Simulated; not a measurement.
# Fe2Cu2Ge4O13 — ⁵⁷Fe Mössbauer parameters

Cell: a computed structure from the Materials Project (it need not be an observed phase), its atoms then relaxed with PBE in this cell.

```
Fe Cu Ge O
1.0
     4.96754    0.00000    0.00000
     0.00000    8.70946    0.00000
    -1.30064    0.00000   12.12889
Fe Cu Ge O
4 4 8 26
Direct
  0.95570 0.06155 0.62271
  0.04430 0.56155 0.37729
  0.04430 0.93845 0.37729
  0.95570 0.43845 0.62271
  0.96040 0.99767 0.87501
  0.03960 0.49767 0.12499
  0.03960 0.00233 0.12499
  0.96040 0.50233 0.87501
  0.60658 0.75000 0.50799
  0.39342 0.25000 0.49201
  0.39551 0.75000 0.99433
  0.60449 0.25000 0.00567
  0.32842 0.75000 0.74476
  0.67158 0.25000 0.25524
  0.48029 0.75000 0.24062
  0.51971 0.25000 0.75938
  0.79840 0.41971 0.00274
  0.20160 0.91971 0.99726
  0.20160 0.58029 0.99726
  0.79840 0.08029 0.00274
  0.27601 0.75000 0.43392
  0.72399 0.25000 0.56608
  0.87253 0.42091 0.25896
  0.12747 0.92091 0.74104
  0.12747 0.57909 0.74104
  0.87253 0.07909 0.25896
  0.20814 0.42587 0.49563
  0.79186 0.92587 0.50437
  0.79186 0.57413 0.50437
  0.20814 0.07413 0.49563
  0.55381 0.75000 0.87094
  0.44619 0.25000 0.12906
  0.22451 0.25000 0.66357
  0.77549 0.75000 0.33643
  0.43549 0.25000 0.34926
  0.56451 0.75000 0.65074
  0.36625 0.25000 0.88660
  0.63375 0.75000 0.11340
  0.72920 0.08459 0.75268
  0.27080 0.58459 0.24732
  0.27080 0.91541 0.24732
  0.72920 0.41541 0.75268
```

Atom numbers follow the list; atoms alike are taken as one site, whose name carries the number of the first.

Level of theory: DFT, PBE+U (U = 4.0 eV on Fe d, U = 5.0 eV on Cu d), plane waves and PAW, scalar-relativistic, collinear spin, 420 eV cutoff, Γ-centred 7×4×3 k-points, Fermi–Dirac smearing 0.05 eV. Start moments as typed (μB): 5 5 -5 -5 -1 -1 1 1 0 0 0 0 0 0 0 0 0 0 0 0 0 0 0 0 0 0 0 0 0 0 0 0 0 0 0 0 0 0 0 0 0 0 by atom. The program fits them to the shells of the files, so those used differ somewhat.

Isomer shifts (against α-Fe) follow from the electron density at the nucleus, δ = α(ρ − ρ₀), with α = -0.366 mm s⁻¹ a₀³ and ρ₀ = 14904.00 a₀⁻³ from a line fitted to 10 measured compounds at this level of theory (rms miss 0.11 mm/s). ΔE_Q = ½eQV_zz(1 + η²/3)^½ with Q = 0.160 b for the 14.4 keV state. B_c is the Fermi-contact field along the atom's own moment; orbital and dipolar fields are not included.

(1) What would the ⁵⁷Fe spectrum's parameters be?

Answers

(1) 

```
site       atoms         first shell  ρ − ρ₀ (a₀⁻³)  δ (mm/s)  ΔE_Q (mm/s)     η  |m| (μB)  B_c (T)
  Fe  1, 2, 3, 4  6 O at 1.97–2.14 Å          -1.19      0.44        -0.65  0.59      3.90    -31.4
```

The shift of Fe is typical of high-spin Fe(III).

The largest force is 0.4 eV/Å, so the atoms aren't at the calculated equilibrium and relaxing them would move these values. With these PAW files V_zz is typically within 2 to 3 % of all-electron values, but misses above 10 % occur on Fe. The magnetic order is the one that the run reached from its start moments, not necessarily the measured one. Semilocal functionals underestimate the core's spin polarisation, so contact fields of ionic iron come out too small in magnitude.

Hardware: 4 threads of AMD EPYC 9R45 (Zen 5) (x86_64; 16 cores open to the job, memory cap 10.0 GiB, no GPU), a shared host with a load of 0.3 a core. Wall time 4.1 min, CPU time 16 min, peak memory 7.8 GiB.
